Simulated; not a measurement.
Electric field gradients in VO₂ at a changed volume

The cell is an entry of the Crystallography Open Database (COD), relaxed with PBE at fixed cell and then changed (volume scaled by 1.04, ions relaxed).

Space group Pnma (No. 62); a = 9.5136, b = 2.9686, c = 4.9543 Å.

```csv
site,Wyckoff,site symmetry,x,y,z
V,4c,.m.,0.1410,0.2500,0.0688
O5,4c,.m.,0.7717,0.2500,0.1586
O9,4c,.m.,0.9624,0.2500,0.8092
```

One atom of each set is listed.

Method: Kohn–Sham DFT, PBE, plane waves and PAW, scalar-relativistic, collinear spin, 420 eV cutoff, Γ-centred 4×12×8 k-points, Fermi–Dirac smearing 0.05 eV. Start moments as typed (μB): 1 on each V, none on the rest.

C_Q = eQV_zz/h, which is 24.18 MHz for Q = 1 b and V_zz = 10²¹ V/m²; η = (V_xx − V_yy)/V_zz.

⁵¹V: I = 7/2, Q = -52.00 mb; O-17: I = 5/2, Q = -25.58 mb. Nuclear quadrupole moments: year-2017 set (Pyykkö).

(1) What field gradients does the calculation give at each kind of site?

Results:

(1) 

```csv
site,atoms,first shell,V_zz (10²¹ V/m²),η,C_Q (MHz)
V,4,6 O at 1.84–2.13 Å,3.23,0.35,-4.06
O5,4,3 V at 1.84–2.04 Å,-2.26,0.13,1.40
O9,4,3 V at 1.88–2.13 Å,-1.59,0.60,0.983
```

At O5 V_zz stands upright on the plane through its three neighbours (within 7°).

The run finds no gap above 0.1 eV (a metal, or nearly one), so the gradients can move by 10 % or more with the k-mesh. Semilocal functionals can leave a metal where correlation in the d or f shell opens a gap in the real compound, and that would change the values at and beside V. At this changed cell the PBE pressure is -6 GPa. All moments are parallel here, as the start or the cell imposes; many such compounds order antiparallel, where fields and spin densities carried over to other atoms largely cancel. The magnetic order is the one that the run reached from its start moments, not necessarily the measured one.

The relaxation (6 steps) took 3.5 min of wall time (14 min of CPU time) and 1.8 GiB at its peak, on 4 threads of Arm Neoverse V1 (aarch64; 8 cores open to the job, memory cap 8.0 GiB, no GPU), a shared host with a load of 0.3 a core.
